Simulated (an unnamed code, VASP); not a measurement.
TlBr in VASP and in the unnamed code

The input INCAR:

```
PREC = Accurate
ENCUT = 520
EDIFF = 1E-6
ISMEAR = 0
SIGMA = 0.05
LREAL = F
LASPH = T
NELM = 80
ALGO = Fast
ISIF = 2
LWAVE = F
LCHARG = F
GGA = PE
NBANDS = 17
```

Contents of KPOINTS:

```
Automatic mesh
0
Gamma
  4 4 4
```

File POSCAR:

```
TlBr
1.0
    0.0000000000      3.4517678453      3.4517678453
    3.4517678453      0.0000000000      3.4517678453
    3.4517678453      3.4517678453      0.0000000000
Tl Br
1 1
Direct
    0.0000000000      0.0000000000      0.0000000000
    0.5000000000      0.5000000000      0.5000000000
```

Input for the unnamed code:

```yaml
crystal:
  lattice:
    - [0.0, 3.4517678453, 3.4517678453]
    - [3.4517678453, 0.0, 3.4517678453]
    - [3.4517678453, 3.4517678453, 0.0]
  atoms:
    - { symbol: Tl, position: [0.0, 0.0, 0.0] }
    - { symbol: Br, position: [0.5, 0.5, 0.5] }
basis:
  ecutwfc: 420
kpoints:
  mp_grid: { grid: [4, 4, 4] }
hamiltonian:
  xc: pbe
scf:
  occupations: { method: gaussian, width: 0.05 }
output:
  forces: true
  stress: true
  eigenvalues: true
```

The cell comes from a database or a generator and needn't be the stable form of this composition.

Alike in both runs: task single point; functional PBE; k mesh 4 × 4 × 4; occupations gaussian, width 0.05 eV; no spin polarisation.

```csv
,VASP,unnamed code
version,VASP 6.6.1,unnamed code
potentials or method,"VASP PAW PBE potentials, release 64 (Tl_d, Br)","scalar-relativistic, plane waves, PAW"
plane-wave cutoff (eV),520,420
valence electrons in the cell,20,20
```

The unnamed code gave:

| Property | Result |
| --- | --- |
| gap on the k mesh at the Fermi level (eV) | 2.46 |
| least direct gap on the mesh (eV) | 2.46 |
| pressure (GPa) | -0.8 |

Question: Which values does VASP return?

Answer: gap on the k mesh at the Fermi level (eV): 2.47; least direct gap on the mesh (eV): 2.47; pressure (GPa): -0.8.

The functional is the same, so the differences come from potentials, cutoffs and numerics.

Caveats: spin-orbit coupling is left out, which as a rule narrows the gap of such compounds by several tenths of an eV. A k mesh can miss the band edges.

Time and hardware:

- unnamed code: 1.8 s of wall time on 1 thread of an Arm Neoverse N1, started by `dft run input.yaml --threads 1 --pin off --max-ram 1228MiB --backend cpu --events-out ev --progress --plain --runs-dir out`.

Each run was timed once on a shared host, so it is rough. A time includes anything else that the run computed. The unnamed code was a development build. These times show the scale of the cost.
